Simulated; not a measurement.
## AgBr with Na replacing Ag — gradients around a point defect

Defect: Na replacing Ag, neutral cell, 54 atoms; a supercell of AgBr (rock salt type, Fm-3m) built from a computed structure from the Materials Project (it need not be an observed phase), with the ions relaxed around the defect (PBE).

Space group Fm-3m (No. 225); a = 17.3530 Å.

```
site  Wyckoff  site symmetry       x       y       z
  Na       4a           m-3m  0.0000  0.0000  0.0000
 Ag2      48h           m.m2  0.1666  0.1666  0.0000
 Ag5      32f            .3m  0.3333  0.1667  0.1667
Ag15      24e           4m.m  0.5000  0.5000  0.3344
Br28      32f            .3m  0.1667  0.1667  0.1667
Br30      24e           4m.m  0.5000  0.5000  0.1695
Br32      48i           m.m2  0.5000  0.3331  0.3331
Br41       4b           m-3m  0.5000  0.5000  0.5000
```

One atom of each set is listed; the run and its k-mesh use a cell of 54 atoms with edges of 12.27, 12.27, 12.27 Å.

Level of theory: DFT, r2SCAN, plane waves and PAW, scalar-relativistic, 500 eV cutoff, Γ-centred 2×2×2 k-points, Fermi–Dirac smearing 0.01 eV.

C_Q = eQV_zz/h, which is 24.18 MHz for Q = 1 b and V_zz = 10²¹ V/m²; η = (V_xx − V_yy)/V_zz.

Moments used: Q(23Na) = 104.0 mb; Q(79Br) = 308.7 mb. A dash for C_Q marks nuclei without such a moment.

Task: What gradients do the nuclei at and around the defect feel?

Result: The run is not spin-polarised.

| site | atoms alike | distance (Å) | to the next image (Å) | V_zz (10²¹ V/m²) | η | C_Q (MHz) |
| --- | --- | --- | --- | --- | --- | --- |
| Na | 1 | 0.00 | 12.27 | 0.00 | – | 0 |
| Br30 | 6 | 2.94 | 10.40 | -5.07 | 0.00 | -37.9 |
| Ag2 | 12 | 4.09 | 8.18 | -0.13 | 0.94 | – |
| Br28 | 8 | 5.01 | 8.68 | 0.16 | 0.00 | 1.20 |
| Ag15 | 6 | 5.80 | 9.14 | -0.54 | 0.00 | – |
| Br32 | 12 | 6.47 | 6.47 | -0.51 | 0.21 | -3.84 |
| Ag5 | 8 | 7.08 | 7.08 | 0.030 | 0.00 | – |
| Br41 | 1 | 8.68 | 8.68 | 0.00 | – | 0 |

In the pure host every site is cubic and has no gradient, so all of these come from the defect and its images; values under about 0.05 can also be noise of the relaxation.

The impurity has 6 Br at 2.94 Å.

The defect repeats with the cell of 54 atoms, so it feels its images. Br32, Ag5 and Br41 lie about as near to a second image as to the first, so V_zz and η there (zeros too) aren't those beside a lone defect. The relaxation keeps the site symmetry m-3m of the start, so the impurity can't leave its site; a start off the site could end lower. Without spin–orbit coupling (the program notes it for Ag) the gradients can shift by some per cent, and by up to a factor of two, as the program warns. Where η is near 1 the sign of V_zz means little.

The run behind this (54 atoms in its input) took 71 s of wall time on 4 threads of Intel Xeon Platinum 8375C (Ice Lake). The command was `dft run input.yaml --threads 4 --pin off --max-ram 8192MiB --backend cpu --events-out ev --progress --plain --runs-dir out`. The machine was shared, and the program was a development build.
